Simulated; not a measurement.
Level of theory: DFT, PBE, scalar-relativistic, no spin polarisation; plane waves to 420 eV with PAW datasets, Γ-centred 4×8×6 mesh, 0.05 eV Gaussian smearing. The datasets are the program's generated set soft_2.

A compound XSi has these computed properties.

```
Space group                                           : Pnma (No. 62)
Conventional cell                                     : a = 8.454 Å, b = 4.011 Å, c = 6.059 Å, α = 90.00°, β = 90.00°, γ = 90.00°
Volume                                                : 25.68 Å³/atom
Band gap                                              : zero (metallic)
Density of states at the Fermi level                  : 0.91 states/(eV·atom)
Bader charges                                         : X 1.12; Si -1.12 e
f electrons (orthogonalised atomic orbitals)          : X 0.16
Formation energy from the elements (0 K, uncorrected) : -0.74 eV/atom
Bulk modulus (Birch–Murnaghan)                        : 69 GPa
Pressure derivative B0′                               : 4.1
```

Sites: X on 4c, Si on 4c.

Question: Which element is X?
A. Ba
B. Ce
C. Pr
D. La

Answer: D. X is La, so the compound is LaSi.

The start was a prototype's sites filled with these elements; the Crystallography Open Database holds the compound in this structure.

For elements this heavy, spin–orbit coupling would shift levels and gaps; it isn't included here.

Wall-clock times with 8 atoms in the input, where recorded: PBE fixed-volume relaxation (7 runs), 38 to 47 s each; PBE single point, 68 s. They ran on 4 threads of Arm Neoverse V1. Launch command: `dft run input.yaml --threads 4 --pin off --max-ram 8192MiB --backend cpu --events-out ev --progress --plain --runs-dir out`. This isn't a like-for-like benchmark. The hosts were shared, so the times are rough. The program was a development build.
